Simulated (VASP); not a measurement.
# ZnS (P6_3mc) in VASP: notebook

Aim: see how the results for ZnS move with the level of theory and the settings. Levels: PBE+D3(BJ), PBE. Tasks: single point, relaxation of shape and atoms at fixed volume.

Everything below comes from runs of VASP 6.6.1. Logs are shortened: lines on timing, memory, paths and dates and some standing lists are left out, and cuts for length are marked.

**Measured values to compare with.**

From a printed reference work, monograph, for a bulk crystal of ZnS at 4 K: band gap 3.911 eV (direct).

The results are compared with them further down.

## 1. The cell of the first run

It takes space group P6_3mc (No. 186, hexagonal). The conventional cell has a = 3.807 Å, b = 3.807 Å, c = 6.248 Å, α = 90.00°, β = 90.00°, γ = 120.00°. Zn (site symmetry 3m) has 4 S at 2.33 to 2.34 Å within 3.1 Å. S (site symmetry 3m) has 4 Zn at 2.33 to 2.34 Å within 3.1 Å.

## 2. Single point, PBE+D3(BJ)

INCAR reads:

```
SYSTEM = ZnS
PREC = Accurate
ENCUT = 500
EDIFF = 1E-6
ISMEAR = 0
SIGMA = 0.05
LREAL = .FALSE.
LASPH = .TRUE.
NELM = 120
ALGO = Normal
ISIF = 2
LWAVE = .FALSE.
LCHARG = .FALSE.
GGA = PE
IVDW = 12
NBANDS = 26
GGA_COMPAT = .FALSE.
```

KPOINTS reads:

```
regular mesh
0
G
  12 12 6
  0 0 0
```

POSCAR reads:

```
ZnS
1.0
    3.8068506073      0.0000000000      0.0000000000
   -1.9034253037      3.2968293343      0.0000000000
    0.0000000000      0.0000000000      6.2475893693
Zn S
2 2
Direct
    0.3333333333      0.6666666667      0.0054009072
    0.6666666667      0.3333333333      0.5054009072
    0.3333333333      0.6666666667      0.3795990928
    0.6666666667      0.3333333333      0.8795990928
```

Potentials or basis: VASP PAW PBE potentials, release 64 (Zn, S).

Started as:

```console
> cat potpaw_PBE.64/Zn/POTCAR potpaw_PBE.64/S/POTCAR > POTCAR
> mpirun -np 1 vasp_std > vasp.out
```

OUTCAR:

```text
SYSTEM = ZnS
   PREC = Accurate
   ENCUT = 500
   EDIFF = 1E-6
   ISMEAR = 0
   LREAL = .FALSE.
   LASPH = .TRUE.
   NELM = 120
   ISIF = 2
   GGA = PE
   IVDW = 12
 IVDW          = 12

 ion  position               nearest neighbor table
   1  0.333  0.667  0.005-   4 2.33   4 2.33   4 2.33   3 2.34
   2  0.667  0.333  0.505-   3 2.33   3 2.33   3 2.33   4 2.34
   3  0.333  0.667  0.380-   2 2.33   2 2.33   2 2.33   1 2.34
   4  0.667  0.333  0.880-   1 2.33   1 2.33   1 2.33   2 2.34

  LATTYP: Found a hexagonal cell.
 ALAT       =     3.8068506073
 C/A-ratio  =     1.6411438256

  Lattice vectors:

 A1 = (   3.8068506073,   0.0000000000,   0.0000000000)
 A2 = (  -1.9034253037,   3.2968293343,   0.0000000000)
 A3 = (   0.0000000000,   0.0000000000,   6.2475893693)

Analysis of symmetry for initial positions (statically):
=====================================================================
 Subroutine PRICEL returns:
 Original cell was already a primitive cell.

 Routine SETGRP: Setting up the symmetry group for a
 hexagonal supercell.

 Subroutine GETGRP returns: Found 12 space group operations
 (whereof  6 operations were pure point group operations)
 out of a pool of 24 trial point group operations.

The static configuration has the point symmetry C_3v.
 The point group associated with its full space group is C_6v.

Analysis of symmetry for dynamics (positions and initial velocities):
=====================================================================
 Subroutine PRICEL returns:
 Original cell was already a primitive cell.

 Routine SETGRP: Setting up the symmetry group for a
 hexagonal supercell.

 Subroutine GETGRP returns: Found 12 space group operations
 (whereof  6 operations were pure point group operations)
 out of a pool of 24 trial point group operations.

The dynamic configuration has the point symmetry C_3v.
 The point group associated with its full space group is C_6v.

 Subroutine INISYM returns: Found 12 space group operations
 (whereof  6 operations are pure point group operations),
 and found     1 'primitive' translations

----------------------------------------------------------------------------------------

                                     Primitive cell

  volume of cell :      78.4106

  direct lattice vectors                    reciprocal lattice vectors
     3.806850607  0.000000000  0.000000000     0.262684330  0.151660868  0.000000000
    -1.903425304  3.296829334  0.000000000     0.000000000  0.303321737  0.000000000
     0.000000000  0.000000000  6.247589369     0.000000000  0.000000000  0.160061736

  length of vectors
     3.806850607  3.806850607  6.247589369     0.303321737  0.303321737  0.160061736

  position of ions in fractional coordinates (direct lattice)
     0.333333333  0.666666667  0.005400907
     0.666666667  0.333333333  0.505400907
     0.333333333  0.666666667  0.379599093
     0.666666667  0.333333333  0.879599093

  ion indices of the primitive-cell ions
   primitive index   ion index
                 1           1
                 2           2
                 3           3
                 4           4

----------------------------------------------------------------------------------------

 KPOINTS: regular mesh

Automatic generation of k-mesh.
 Grid dimensions read from file:
 generate k-points for:   12   12    6

 Generating k-lattice:

  Cartesian coordinates                     Fractional coordinates (reciprocal lattice)
     0.021890361  0.012638406  0.000000000     0.083333333  0.000000000  0.000000000
     0.000000000  0.025276811  0.000000000     0.000000000  0.083333333  0.000000000
     0.000000000  0.000000000  0.026676956     0.000000000  0.000000000  0.166666667

  Length of vectors
     0.025276811  0.025276811  0.026676956

  Shift w.r.t. Gamma in fractional coordinates (k-lattice)
     0.000000000  0.000000000  0.000000000

 Subroutine IBZKPT returns following result:
 ===========================================

 Found     76 irreducible k-points:

 Following reciprocal coordinates:
            Coordinates               Weight
  0.000000  0.000000  0.000000      1.000000
  0.083333  0.000000  0.000000      6.000000
  0.166667  0.000000  0.000000      6.000000
  0.250000  0.000000  0.000000      6.000000
  0.333333  0.000000  0.000000      6.000000
  0.416667  0.000000  0.000000      6.000000
[... 16 lines left out ...]
  0.250000  0.000000  0.166667     12.000000
  0.333333  0.000000  0.166667     12.000000
 [... further k-points ...]
   k-points           NKPTS =     76   k-points in BZ     NKDIM =     76   number of bands    NBANDS=     26
   number of dos      NEDOS =    301   number of ions     NIONS =      4
   total plane-waves  NPLWV =  37632
   dimension x,y,z NGX =    28 NGY =   28 NGZ =   48
   dimension x,y,z NGXF=    56 NGYF=   56 NGZF=   96
   ions per type =               2   2
   NGX,Y,Z   is equivalent  to a cutoff of  12.23, 12.23, 12.77 a.u.
   NGXF,Y,Z  is equivalent  to a cutoff of  24.46, 24.46, 25.55 a.u.
 SYSTEM =  ZnS
   PREC   = accura    normal or accurate (medium, high low for compatibility)
   ISTART =      0    job   : 0-new  1-cont  2-samecut
   ICHARG =      2    charge: 1-file 2-atom 10-const
   ISPIN  =      1    spin polarized calculation?
   LNONCOLLINEAR =      F non collinear calculations
   LSORBIT =      F    spin-orbit coupling
   LASPH  =      T    aspherical Exc in radial PAW
   ENCUT  =  500.0 eV  36.75 Ry    6.06 a.u.   6.94  6.94 11.39*2*pi/ulx,y,z
   NELM   =    120;   NELMIN=  2; NELMDL= -5     # of ELM steps
   EDIFF  = 0.1E-05   stopping-criterion for ELM
   LREAL  =      F    real-space projection
   EDIFFG = 0.1E-04   stopping-criterion for IOM
   NSW    =      0    number of steps for IOM
   IBRION =     -1    ionic relax: 0-MD 1-quasi-New 2-CG
   NFREE  =      0    steps in history (QN), initial steepest desc. (CG)
   ISIF   =      2    stress and relaxation
   ISYM   =      2    0-nonsym 1-usesym 2-fastsym
   POTIM  = 0.5000    time-step for ionic-motion
   TEBEG  =    0.0;   TEEND  =   0.0 temperature during run
   PSTRESS=    0.0 pullay stress
   NELECT =      36.0000    total number of electrons
   NUPDOWN=      -1.0000    fix difference up-down
   EMIN   =  10.00;   EMAX   =-10.00  energy-range for DOS
   EFERMI =   0.00;   METHOD = LEGACY
   ISMEAR =     0;   SIGMA  =   0.05  broadening in eV -4-tet -1-fermi 0-gaus
   EFERMI_NEDOS =   21; number of points for ismear=-14 and -15
   IALGO  =     38    algorithm
   IMIX   =      4    mixing-type and parameters
     AMIX     =   0.40;   BMIX     =  1.00
     AMIX_MAG =   1.60;   BMIX_MAG =  1.00
  volume/ion in A,a.u.               =      19.60       132.29
  Fermi-wavevector in a.u.,A,eV,Ry     =   1.262944  2.386618 21.701665  1.595027
  Thomas-Fermi vector in A             =   2.396326
   LORBIT       =      0    0 simple, 1 ext, 2 COOP (PROOUT), +10 PAW based schemes
   GGA     = PE    functional components
   LHFCALC =     F    Hartree Fock is set to
   AEXX    =    0.0000 exact exchange contribution
   IVDW    =    12    specifies the selected vdW correction
   LEPSILON=     F    determine dielectric tensor
   LRPA    =     F    only Hartree local field effects (RPA)
 non-spin polarized calculation
 Gauss-broadening in eV      SIGMA  =   0.05
  energy-cutoff  :      500.00
  volume of cell :       78.41
 maximum number of plane-waves:      2012
 NGX is ok and might be reduce to    28

 number of electron      35.9999993 magnetization

 Free energy of the ion-electron system (eV)
  ---------------------------------------------------
  ext. energy  EPLUGINS =         0.00000000
  ---------------------------------------------------
  free energy    TOTEN  =       -13.67541886 eV

  energy without entropy =      -13.67541886  energy(sigma->0) =      -13.67541886

 E-fermi :   2.4375     XC(G=0):  -9.6539

 val. band max:        2.1858400354   @ k =   0.0000   0.0000   0.0000
 cond. band min:       4.3971762457   @ k =   0.0000   0.0000   0.0000
 fundamental gap:      2.2113362103
 Fermi energy:         2.4375255498

 k-point     1 :       0.0000    0.0000    0.0000
  band No.  band energies     occupation
      1     -11.0259      2.00000
      2     -10.0845      2.00000
      3      -4.1862      2.00000
      4      -4.1713      2.00000
      5      -4.1713      2.00000
      6      -4.0881      2.00000
[... 18 lines left out ...]
     25       9.8813      0.00000
     26      11.4552      0.00000

 k-point     2 :       0.0833    0.0000    0.0000
  band No.  band energies     occupation
      1     -10.9783      2.00000
      2     -10.0576      2.00000
      3      -4.1816      2.00000
      4      -4.1696      2.00000
      5      -4.1617      2.00000
      6      -4.0835      2.00000
[... 18 lines left out ...]
     25      10.0965      0.00000
     26      11.1506      0.00000

 k-point     3 :       0.1667    0.0000    0.0000
  band No.  band energies     occupation
      1     -10.8420      2.00000
      2      -9.9847      2.00000
      3      -4.1854      2.00000
      4      -4.1487      2.00000
      5      -4.1368      2.00000
      6      -4.0644      2.00000
[... 18 lines left out ...]
     25      10.4746      0.00000
     26      10.6911      0.00000

 k-point     4 :       0.2500    0.0000    0.0000
  band No.  band energies     occupation
      1     -10.6372      2.00000
      2      -9.8891      2.00000
      3      -4.1866      2.00000
      4      -4.1219      2.00000
      5      -4.1072      2.00000
      6      -4.0176      2.00000
[... 18 lines left out ...]
     25      10.7107      0.00000
     26      11.0466      0.00000
[... 496 lines left out ...]
      1     -10.7918      2.00000
      2     -10.0508      2.00000
      3      -4.1933      2.00000
      4      -4.1440      2.00000
      5      -4.1317      2.00000
      6      -4.0739      2.00000
[... 18 lines left out ...]
     25      10.5067      0.00000
     26      10.6893      0.00000

 k-point    23 :       0.2500    0.0000    0.1667
  band No.  band energies     occupation
      1     -10.5918      2.00000
      2      -9.9446      2.00000
      3      -4.1941      2.00000
      4      -4.1241      2.00000
      5      -4.1000      2.00000
      6      -4.0253      2.00000
[... 18 lines left out ...]
     25      10.8108      0.00000
     26      11.3336      0.00000

 k-point    24 :       0.3333    0.0000    0.1667
  band No.  band energies     occupation
      1     -10.3625      2.00000
      2      -9.8475      2.00000
      3      -4.1847      2.00000
      4      -4.0983      2.00000
      5      -4.0740      2.00000
      6      -3.9443      2.00000
[... 18 lines left out ...]
     25      10.9836      0.00000
     26      12.0167      0.00000

 [... further k-points ...]

------------------------ aborting loop because EDIFF is reached ----------------------------------------

 Edisp (eV)   -1.23950

 E8    (eV) :    -0.4872

  FORCE on cell =-STRESS in cart. coord.  units (eV):
  Direction    XX          YY          ZZ          XY          YZ          ZX
  --------------------------------------------------------------------------------------
  -------------------------------------------------------------------------------------
  Total      -0.23784    -0.23784    -0.20938     0.00000     0.00000     0.00000
  in kB      -4.85978    -4.85978    -4.27824     0.00000     0.00000     0.00000
  external pressure =       -4.67 kB  Pullay stress =        0.00 kB

 VOLUME and BASIS-vectors are now :
 -----------------------------------------------------------------------------
  energy-cutoff  :      500.00
  volume of cell :       78.41
      direct lattice vectors                 reciprocal lattice vectors
     3.806850607  0.000000000  0.000000000     0.262684330  0.151660868  0.000000000
    -1.903425304  3.296829334  0.000000000     0.000000000  0.303321737  0.000000000
     0.000000000  0.000000000  6.247589369     0.000000000  0.000000000  0.160061736

 POSITION                                       TOTAL-FORCE (eV/Angst)
 -----------------------------------------------------------------------------------
     -0.00000      2.19789      0.03374         0.000000     -0.000000      0.003903
      1.90343      1.09894      3.15754        -0.000000      0.000000      0.003903
     -0.00000      2.19789      2.37158        -0.000000      0.000000     -0.003903
      1.90343      1.09894      5.49537        -0.000000      0.000000     -0.003903
 -----------------------------------------------------------------------------------
    total drift:                               -0.000000     -0.000000     -0.000436

  FREE ENERGIE OF THE ION-ELECTRON SYSTEM (eV)
  ---------------------------------------------------
  free  energy   TOTEN  =       -14.9149150227 eV

  energy  without entropy=      -14.9149150227  energy(sigma->0) =      -14.91491502
```

Run time: 5 min. Hardware: 1 thread of Intel Xeon 8259CL, shared host; peak memory 0.24 GiB.

Results:

```yaml
Free_energy: -14.9149 eV
Pressure: -0.5 GPa
Largest_force: 0.004 eV/Å
Band_gap_on_the_k_mesh: 2.21 eV
Dispersion_energy_per_atom: -0.310 eV
```

Forces on the atoms (eV/Å):
```
Zn   0.000  0.000  0.004
Zn   0.000  0.000  0.004
S    0.000  0.000 -0.004
S    0.000  0.000 -0.004
```

Levels at points of the mesh, in eV from the valence-band top:
```csv
k point,band 15,band 16,band 17,band 18,band 19,band 20,band 21,band 22
"(0.00, 0.00, 0.00)",-0.90,-0.08,0.00,0.00,2.21,3.11,6.31,6.31
"(0.50, 0.00, 0.00)",-3.29,-2.24,-1.69,-0.89,3.67,4.26,5.11,6.91
"(0.00, 0.00, 0.50)",-0.47,-0.47,-0.47,-0.47,3.57,3.57,6.77,6.77
"(0.50, 0.00, 0.50)",-1.64,-1.64,-1.62,-1.62,3.55,3.55,5.22,5.22
```

## 3. Relaxation of shape and atoms at fixed volume, PBE

INCAR reads:

```
PREC = Accurate
ENCUT = 500
EDIFF = 1E-7
ISMEAR = 0
SIGMA = 0.05
LREAL = F
LASPH = T
NELM = 120
ALGO = Normal
ISIF = 4
LWAVE = F
LCHARG = F
GGA = PE
IBRION = 2
NSW = 60
EDIFFG = -0.015
GGA_COMPAT = F
NELMIN = 4
```

KPOINTS reads:

```
regular mesh
0
Gamma
  8 8 4
```

POSCAR reads:

```
ZnS
1.0
    3.8109979848      0.0000000001      0.0000000000
   -1.9054989924      3.3004210686      0.0000000000
    0.0000000000      0.0000000000      6.2339986968
Zn S
2 2
Direct
    0.3333333333      0.6666666667      0.0000000000
    0.6666666667      0.3333333333      0.5000000000
    0.3333333333      0.6666666667      0.3850000000
    0.6666666667      0.3333333333      0.8850000000
```

Potentials or basis: VASP PAW PBE potentials, release 64 (Zn, S).

Started as:

```console
> cat potpaw_PBE.64/Zn/POTCAR potpaw_PBE.64/S/POTCAR > POTCAR
> mpirun -np 1 vasp_std > vasp.out
```

Wall time 7.7 min (1 thread of Intel Xeon 8259CL, shared host); peak memory 0.18 GiB.

The run converged. Its results:

```yaml
Free_energy: -13.6751 eV
Energy_gained_by_relaxing: 5.4 meV/atom
Ionic_steps: 7
Pressure_after_relaxing: 2.3 GPa
Largest_force_after_relaxing: 0.010 eV/Å
Band_gap_on_the_k_mesh: 2.21 eV
```

Forces on the atoms (eV/Å):
```
Zn   0.000  0.000  0.010
Zn   0.000  0.000  0.010
S    0.000  0.000 -0.010
S    0.000  0.000 -0.010
```

Stress tensor (GPa, compression positive):
```
2.35 0.00 0.00
0.00 2.35 0.00
0.00 0.00 2.23
```

The path:
```tsv
step	energy change (eV)	largest force (eV/Å)	pressure (GPa)	volume (Å³)
1	0.0000	0.3227	2.49	78.41
2	-0.0162	0.1010	2.33	78.41
3	-0.0164	0.0688	2.34	78.41
4	-0.0192	0.0430	2.33	78.41
5	-0.0217	0.0161	2.32	78.41
6	-0.0217	0.0143	2.31	78.41
7	-0.0217	0.0099	2.31	78.41
```

Final structure:
```
Zn S
1.0
     3.80612    0.00000    0.00000
    -1.90306    3.29619    0.00000
     0.00000    0.00000    6.25000
Zn S
2 2
Direct
  0.33333 0.66667 0.00532
  0.66667 0.33333 0.50532
  0.33333 0.66667 0.37968
  0.66667 0.33333 0.87968
```

Levels at points of the mesh, in eV from the valence-band top:
```tsv
k point	band 14	band 15	band 16	band 17	band 18	band 19	band 20	band 21	band 22
(0.00, 0.00, 0.00)	-0.89	-0.89	-0.08	0.00	0.00	2.21	3.11	6.31	6.31
(0.50, 0.00, 0.00)	-4.13	-3.28	-2.24	-1.69	-0.89	3.67	4.25	5.11	6.91
(0.00, 0.00, 0.50)	-2.88	-0.47	-0.47	-0.47	-0.47	3.57	3.57	6.77	6.77
(0.50, 0.00, 0.50)	-4.88	-1.64	-1.64	-1.62	-1.62	3.54	3.54	5.22	5.22
```

A hybrid or GW would open this gap; PBE tends to underestimate it.

## 4. Against experiment

Step 2. Against the measured gap of ZnS, 3.911 eV (direct; 4 K; a printed reference work, monograph), the calculated 2.21 eV is off by -1.70 eV. The value is that of PBE+D3(BJ) on a finite k mesh, which can miss the band edges, without temperature or zero-point motion. Semilocal functionals fall short of measured gaps as a rule.
